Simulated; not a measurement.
# Mg started in the widest void in zincblende AlP, 65 atoms, charge +2

These are results of DFT, r2SCAN, PAW, plane waves, not measurements.

Input:

```yaml
crystal:
  lattice:
    - [10.940000, 0.000000, 0.000000]
    - [0.000000, 10.940000, 0.000000]
    - [0.000000, 0.000000, 10.940000]
  atoms:
    - { symbol: Al, position: [0.999592, 0.999617, 0.999427] }
    - { symbol: Al, position: [0.997187, 0.997242, 0.497538] }
    - { symbol: Al, position: [0.997193, 0.497752, 0.997041] }
    - { symbol: Al, position: [0.000827, 0.500996, 0.500823] }
    - { symbol: Al, position: [0.497743, 0.997256, 0.997015] }
    - { symbol: Al, position: [0.500960, 0.000870, 0.500781] }
    - { symbol: Al, position: [0.500974, 0.501034, 0.000668] }
    - { symbol: Al, position: [0.514155, 0.514336, 0.514076] }
    - { symbol: Al, position: [0.248719, 0.248729, 0.000313] }
    - { symbol: Al, position: [0.237001, 0.236949, 0.512618] }
    - { symbol: Al, position: [0.251432, 0.752487, 0.997085] }
    - { symbol: Al, position: [0.249030, 0.749427, 0.500843] }
    - { symbol: Al, position: [0.752501, 0.251364, 0.997093] }
    - { symbol: Al, position: [0.749355, 0.249114, 0.500863] }
    - { symbol: Al, position: [0.750016, 0.750070, 0.999911] }
    - { symbol: Al, position: [0.753192, 0.753169, 0.498007] }
    - { symbol: Al, position: [0.248675, 0.000502, 0.248509] }
    - { symbol: Al, position: [0.251336, 0.997323, 0.752265] }
    - { symbol: Al, position: [0.236860, 0.512830, 0.236773] }
    - { symbol: Al, position: [0.249009, 0.501015, 0.749202] }
    - { symbol: Al, position: [0.752388, 0.997339, 0.251181] }
    - { symbol: Al, position: [0.749973, 0.000088, 0.749820] }
    - { symbol: Al, position: [0.749343, 0.501064, 0.248894] }
    - { symbol: Al, position: [0.753117, 0.498220, 0.752996] }
    - { symbol: Al, position: [0.000443, 0.248716, 0.248539] }
    - { symbol: Al, position: [0.997326, 0.251351, 0.752241] }
    - { symbol: Al, position: [0.997300, 0.752460, 0.251139] }
    - { symbol: Al, position: [0.000058, 0.750028, 0.749865] }
    - { symbol: Al, position: [0.512886, 0.237002, 0.236737] }
    - { symbol: Al, position: [0.501013, 0.249100, 0.749189] }
    - { symbol: Al, position: [0.500993, 0.749389, 0.248885] }
    - { symbol: Al, position: [0.498247, 0.753140, 0.752914] }
    - { symbol: P, position: [0.124487, 0.124533, 0.124340] }
    - { symbol: P, position: [0.116693, 0.116680, 0.632474] }
    - { symbol: P, position: [0.116692, 0.632752, 0.116429] }
    - { symbol: P, position: [0.124966, 0.625356, 0.625144] }
    - { symbol: P, position: [0.632726, 0.116711, 0.116439] }
    - { symbol: P, position: [0.625295, 0.125006, 0.625124] }
    - { symbol: P, position: [0.625319, 0.625365, 0.124788] }
    - { symbol: P, position: [0.634667, 0.634634, 0.634407] }
    - { symbol: P, position: [0.374834, 0.374881, 0.128448] }
    - { symbol: P, position: [0.375241, 0.375315, 0.621333] }
    - { symbol: P, position: [0.374950, 0.874883, 0.126124] }
    - { symbol: P, position: [0.375160, 0.875179, 0.623602] }
    - { symbol: P, position: [0.874825, 0.374965, 0.126156] }
    - { symbol: P, position: [0.875142, 0.375190, 0.623640] }
    - { symbol: P, position: [0.874963, 0.875041, 0.124397] }
    - { symbol: P, position: [0.875419, 0.875442, 0.625646] }
    - { symbol: P, position: [0.374852, 0.128655, 0.374595] }
    - { symbol: P, position: [0.374915, 0.126361, 0.874667] }
    - { symbol: P, position: [0.375205, 0.621526, 0.375091] }
    - { symbol: P, position: [0.375197, 0.623806, 0.874913] }
    - { symbol: P, position: [0.874792, 0.126349, 0.374738] }
    - { symbol: P, position: [0.874997, 0.124533, 0.874746] }
    - { symbol: P, position: [0.875196, 0.623805, 0.374959] }
    - { symbol: P, position: [0.875385, 0.625827, 0.875260] }
    - { symbol: P, position: [0.128630, 0.374838, 0.374679] }
    - { symbol: P, position: [0.126295, 0.374921, 0.874686] }
    - { symbol: P, position: [0.126276, 0.874890, 0.374732] }
    - { symbol: P, position: [0.124553, 0.874994, 0.874798] }
    - { symbol: P, position: [0.621507, 0.375306, 0.375084] }
    - { symbol: P, position: [0.623772, 0.375192, 0.875006] }
    - { symbol: P, position: [0.623776, 0.875144, 0.375003] }
    - { symbol: P, position: [0.625795, 0.875429, 0.875235] }
    - { symbol: Mg, position: [0.375753, 0.375742, 0.375484] }
  symmetry: { detect: false }
kpoints:
  mp_grid: { grid: [1, 1, 1], shift: [0.25, 0.25, 0.25] }
hamiltonian:
  xc: r2scan
total_charge: 2
scf:
  occupations: { method: fermi_dirac, width: 0.01 }
output:
  forces: true
  eigenvalues: true
  populations: true
  charged_corrections: { epsilon: 9.8 }
  eigenstates: { kpoints: [[0.25, 0.25, 0.25]], e_range: [-6.0, 6.0], localisation: true }
```

Command:

```sh
dft run in.yaml --threads 8 --pin off --max-ram 15200MiB --runs-dir r --events-out ev --progress --plain
```

The program printed, less machine lines and repeats, with […] for rows cut from tables:

```
Pseudopotentials: kind: paw
Functional definition: r2SCAN
  parameter k0 = 0.174
  parameter k1 = 0.065
  parameter a1 = 4.9479
  exchange = r2scan_x(k0 = k0, k1 = k1, a1 = a1)
  correlation = r2scan_c
Crystal: 65 atoms, lattice volume = 1309.339 Å³
Basis set: ecut = 500 eV, 33131 PW (Γ), exchange–correlation on 320×320×320 points (64 copies of the dense FFT grid, shifted against one another)
Bands: 197, of which v1, the nominal top of the filled ones, is band 132 counted from 1 (131 counted from 0)
Symmetry: 1 space group operations
k-points: 1
Non-local potential: Al, projectors of the file, l = 0: 2, l = 1: 2, l = 2: 1
Non-local potential: P, projectors of the file, l = 0: 2, l = 1: 2, l = 2: 2
Non-local potential: Mg, projectors of the file, l = 0: 3, l = 1: 2, l = 2: 1
PAW form: soft (Blöchl's): semilocal exchange-correlation on the pseudo side does not see the compensation charge
PAW frozen core: Al, regenerated for the run's functional (the file was generated under x = pbe(κ = 0.804, μ = 0.2195149727645171), c = pbe(β = 0.06672455060314922))
PAW frozen core: P, regenerated for the run's functional (the file was generated under x = pbe(κ = 0.804, μ = 0.2195149727645171), c = pbe(β = 0.06672455060314922))
PAW frozen core: Mg, regenerated for the run's functional (the file was generated under x = pbe(κ = 0.804, μ = 0.2195149727645171), c = pbe(β = 0.06672455060314922))
PAW one-centre angular grid: Al, 302 points (default); XC on 160 Gauss nodes
PAW one-centre angular grid: P, 302 points (default); XC on 160 Gauss nodes
PAW one-centre angular grid: Mg, 302 points (default); XC on 224 Gauss nodes
Initial density: superposition of atomic densities (neutral atoms scaled as one to the charged cell's electrons: chi_scale 0, normalization atom), corrected by the library's trained network
Initial wavefunctions: pseudopotential atomic-orbital guess
Functional: x = r2scan, c = r2scan; τ floored in thin density (d = 2e-4 eV/Å³)
SCF iter   1: F=—  HF=-43570.616605 eV  |F-HF|=—  |Δ(HF+E_count)|=         —  Δρ=5.03e-3  dr2=3.31e-1  dr2_τ=4.12e-1  ethr=1.77e-3  ⟨swp⟩=8.0  Hψ=1068  notcnv=0  defer=39
preconditioner: auto → Resta (q_TF=auto, 2.089 Å⁻¹)  ε∞=4.3  [insulator: Δε(μ)=2.277 eV  Ē_g=9.042 eV  σ=0.010 eV  W_gap=1.00  n_scr=202 (ndim 8)  ℏωp=16.4 eV  f_vac=0.000  D(μ)=0.00/eV (n_scr^D=0)  ε∞_Penn≈4.3]
SCF iter   2: F=—  HF=-43571.508599 eV  |F-HF|=—  |Δ(HF+E_count)|=   8.92e-1  Δρ=3.01e-3  dr2=1.30e-1  dr2_τ=1.09e-3  ethr=1.25e-4  ⟨swp⟩=3.0  Hψ=371  notcnv=0  defer=59
SCF iter   3: F=—  HF=-43571.494485 eV  |F-HF|=—  |Δ(HF+E_count)|=   1.41e-2  Δρ=5.00e-4  dr2=3.53e-3  dr2_τ=2.18e-4  ethr=4.91e-5  ⟨swp⟩=3.0  Hψ=282  notcnv=0  defer=59
SCF iter   4: F=—  HF=-43571.494775 eV  |F-HF|=—  |Δ(HF+E_count)|=   2.90e-4  Δρ=1.62e-4  dr2=3.26e-4  dr2_τ=2.00e-5  ethr=1.34e-6  ⟨swp⟩=2.0  Hψ=276  notcnv=0  defer=59
SCF iter   5: F=—  HF=-43571.494928 eV  |F-HF|=—  |Δ(HF+E_count)|=   1.54e-4  Δρ=3.74e-5  dr2=2.59e-5  dr2_τ=4.55e-7  ethr=1.24e-7  ⟨swp⟩=2.0  Hψ=263  notcnv=0  defer=59
SCF iter   6: F=—  HF=-43571.494914 eV  |F-HF|=—  |Δ(HF+E_count)|=   1.46e-5  Δρ=8.05e-6  dr2=1.81e-6  dr2_τ=3.48e-8  ethr=9.83e-9  ⟨swp⟩=2.0  Hψ=293  notcnv=0  defer=59
SCF iter   7: F=—  HF=-43571.494914 eV  |F-HF|=—  |Δ(HF+E_count)|=   2.36e-7  Δρ=2.06e-6  dr2=1.18e-7  dr2_τ=2.93e-9  ethr=6.84e-10  ⟨swp⟩=2.0  Hψ=255  notcnv=0  defer=59
SCF iter   8: F=-43571.494914 eV  HF=-43571.494914 eV  |F-HF|=3.75e-9  |Δ(HF+E_count)|=   1.27e-8  Δρ=4.80e-7  dr2=8.59e-9  dr2_τ=1.84e-10  ethr=3.79e-11  ⟨swp⟩=17.0  Hψ=1254  notcnv=0
SCF 1 converged in 8 iterations: F = -43571.494914 eV  dr2 = 8.59e-9
  greatest PAW one-centre occupation: 1.000 electrons in one spin orbital (limit 2), on the Mg atom at site 64 (counted from 0), in its partial waves of l = 0
NSCF: frozen V_eff on 1 k-points
SCF converged after 8 iterations
Free energy (F): -43571.494914 eV
Harris-Foulkes:  -43571.494914 eV  (|F-HF|=3.75e-9)
Internal energy: -43571.494914 eV  (E = F + TS)
E sigma→0 (E₀):  -43571.494914 eV
Fermi energy:    5.992526 eV
--- Per-component energies (eV) ---
  E_band       = -286.259510
  E_kinetic    = 3069.617239
  E_local      = -4833.946777  (includes V_loc(G=0)·N_el)
  E_nonlocal   = 1478.526009
  E_hartree    = 1693.812015
  E_xc         = -3075.130096
  E_vxc        = -3114.565667  (∫ρ·V_xc dr)
  E_paw        = -33865.460956  (= ΣΔE_a)
  E_vpaw       = -405.518076  (= ΣTr[D̂ρ^β])
  E_aug_tail   = -0.000010  (compensation charges beyond the density's cutoff)
  E_vtau       = 132.003585  (kinetic-family band-sum trace: ∫τ·v_τ [+ j·A + Jᵃ·Aᵃ] dr)
  E_ewald      = -8034.055724
  E_core_change = -4.856615  (= ΣΔE_core)
  E_smearing   = -0.000000  (= −TS)
  E_closure    = 0.000000  (closes the sum)
  E_deformation_potential = 24.459163  (in the stress; not in F)
  Σ components = -43571.494914   (vs F -43571.494914, Δ=0.00e0)
--- Forces (eV/Å), atoms counted from 1 ---
  atom   1  Al    -0.00251053    -0.00374963    -0.00485383
  atom   2  Al    -0.00598204    -0.00361303     0.02922878
  atom   3  Al    -0.00393023     0.02917969    -0.00449236
  atom   4  Al    -0.01615514     0.00972313     0.00944033
  atom   5  Al     0.02787378    -0.00463763    -0.00484214
  atom   6  Al     0.01014467    -0.01844793     0.00986186
  atom   7  Al     0.00963267     0.00919023    -0.01848634
  atom   8  Al    -0.00188765    -0.00881388    -0.00622282
  atom   9  Al    -0.00972509    -0.00815563    -0.01654218
  atom  10  Al    -0.00147155     0.00033635    -0.00037652
  atom  11  Al    -0.02536865     0.00237418    -0.00526738
  atom  12  Al    -0.00946439     0.01725203     0.01135291
  atom  13  Al     0.00295839    -0.02110232    -0.00571488
  atom  14  Al     0.01811584    -0.01011245     0.01058873
  atom  15  Al     0.00723569     0.00667488    -0.00780568
  atom  16  Al     0.00534637     0.00489790     0.03617401
  atom  17  Al    -0.00590432    -0.01879865    -0.00809342
  atom  18  Al    -0.02105861    -0.00420921     0.00355658
  atom  19  Al     0.00228818    -0.00102126    -0.00050448
  atom  20  Al    -0.00755534     0.01437535     0.01776905
  atom  21  Al     0.00426575    -0.00561370    -0.02260788
  atom  22  Al     0.00781181    -0.00788922     0.00644797
  atom  23  Al     0.01912156     0.01194130    -0.01015076
  atom  24  Al     0.00598110     0.03588467     0.00464008
  atom  25  Al    -0.01637982    -0.00602682    -0.00788959
  atom  26  Al    -0.00485673    -0.02281854     0.00323407
  atom  27  Al    -0.00292782     0.00487077    -0.02350828
  atom  28  Al    -0.00746920     0.00646340     0.00569524
  atom  29  Al    -0.00255298    -0.00149551    -0.00127961
  atom  30  Al     0.01159914    -0.00812254     0.01785654
  atom  31  Al     0.01243159     0.01654948    -0.00844123
  atom  32  Al     0.03494867     0.00782372     0.00553590
  atom  33  P      0.00863506     0.00998288     0.00616161
  atom  34  P      0.07065604     0.07248331    -0.06195825
  atom  35  P      0.07084487    -0.06322085     0.07280615
  atom  36  P      0.00526610    -0.01001142    -0.00836043
  atom  37  P     -0.06370697     0.07028718     0.07316803
  atom  38  P     -0.00957114     0.00678225    -0.00833342
  atom  39  P     -0.01036579    -0.00905055     0.00863149
  atom  40  P     -0.08451241    -0.08320829    -0.08334731
  atom  41  P     -0.00031854     0.00047783    -0.01007369
  atom  42  P      0.00481132     0.00089819     0.00945064
  atom  43  P     -0.00378739     0.00182143    -0.00800135
  atom  44  P     -0.00153856     0.00181989     0.00946418
  atom  45  P      0.00141708    -0.00324721    -0.01019271
  atom  46  P      0.00213433    -0.00209317     0.00830746
  atom  47  P      0.00034405    -0.00139312     0.02162602
  atom  48  P     -0.00679661    -0.00647184    -0.02675918
  atom  49  P      0.00149823    -0.01072423     0.00092976
  atom  50  P     -0.00199912    -0.01189522    -0.00125076
  atom  51  P      0.00360031     0.01311349     0.00062804
  atom  52  P     -0.00443391     0.00742545     0.00308522
  atom  53  P      0.00106247    -0.01002460     0.00058116
  atom  54  P     -0.00016211     0.02456617     0.00286006
  atom  55  P     -0.00107056     0.00818506    -0.00114100
  atom  56  P     -0.00555649    -0.02490777    -0.00728988
  atom  57  P     -0.01325029    -0.00002190    -0.00084284
  atom  58  P     -0.00977424    -0.00128900     0.00009703
  atom  59  P     -0.00754323    -0.00201046    -0.00247467
  atom  60  P      0.02247614     0.00105025     0.00254157
  atom  61  P      0.00795328     0.00539972     0.00623519
  atom  62  P      0.00973805    -0.00419882     0.00056503
  atom  63  P      0.00839210     0.00361258    -0.00348214
  atom  64  P     -0.02586706    -0.00620540    -0.00778224
  atom  65  Mg    -0.00308013    -0.00079406    -0.00012293
  max |Σ_I F_I| component: 5.00e-5 eV/Å
--- Charged-cell corrections in eV (Makov–Payne, q = +2.000 e, ε = 9.800) ---
  F (periodic)     = -43571.494914  (uncorrected; the corrections below are reported, never added to it)
  E_corr1          = +0.762155  (monopole, q²α_M/2εL)
  F Makov-Payne    = -43570.732759  (F + E_corr1; no measured alignment; for a localised charge, not one spread in a band: unchecked)
--- Band table (eV) ---
  k-point 0: bands = ["-73.6844", "-38.7979", "-38.7913", "-38.7912", "-6.9050", "-6.4891", "-6.3569", "-6.3567", "-6.0281", "-5.9466", "-5.9465", "-5.7008", "-5.6171", "-5.5558", "-5.5557", "-5.3855", "-5.3854", "-5.3029", "-5.2795", "-5.2793", "-5.2344", "-5.1990", "-5.1123", "-5.1122", "-4.9455", "-4.9065", "-4.9064", "-4.7802", "-4.7801", "-4.7431", "-4.6628", "-4.6626", "-4.6625", "-4.5983",  …
--- Löwdin populations: 65 sites ---
  site symbol       q [e]
     0     Al      2.5290
     1     Al      2.5306
     2     Al      2.5307
     3     Al      2.5362
     4     Al      2.5306
     5     Al      2.5362
     6     Al      2.5362
     7     Al      2.6586
     8     Al      2.5369
     9     Al      2.6531
    10     Al      2.5334
    11     Al      2.5366
    12     Al      2.5334
    13     Al      2.5366
    14     Al      2.5294
    15     Al      2.5320
    16     Al      2.5369
    17     Al      2.5334
    18     Al      2.6530
    19     Al      2.5365
    20     Al      2.5334
    21     Al      2.5294
    22     Al      2.5366
    23     Al      2.5320
    24     Al      2.5369
    25     Al      2.5334
    26     Al      2.5334
    27     Al      2.5294
    28     Al      2.6530
    29     Al      2.5366
    30     Al      2.5366
    31     Al      2.5320
    32      P      5.3616
    33      P      5.3449
    34      P      5.3449
    35      P      5.3611
    36      P      5.3449
    37      P      5.3611
    38      P      5.3611
    39      P      5.3409
    40      P      5.4324
    41      P      5.4347
    42      P      5.3587
    43      P      5.3586
    44      P      5.3587
    45      P      5.3586
    46      P      5.3596
    47      P      5.3586
    48      P      5.4323
    49      P      5.3587
    50      P      5.4349
    51      P      5.3586
    52      P      5.3587
    53      P      5.3596
    54      P      5.3586
    55      P      5.3586
    56      P      5.4322
    57      P      5.3587
    58      P      5.3587
    59      P      5.3596
    60      P      5.4350
    61      P      5.3586
    62      P      5.3586
    63      P      5.3586
    64     Mg      8.3823
  spilling = 0.008241 (of n_electrons = 264.000000)
```

Total energies depend on the potentials used, so only differences within one code and one set of settings carry meaning.

The atoms are those of an earlier PBEsol relaxation. One k point and one spin start were run, so the state needn't be the lowest, and an added charge can sit in a band of the host.

Time: 34 s of wall time on 8 threads of an EPYC 7R13 processor, on a host shared with other runs; peak host memory 3.7 GiB.
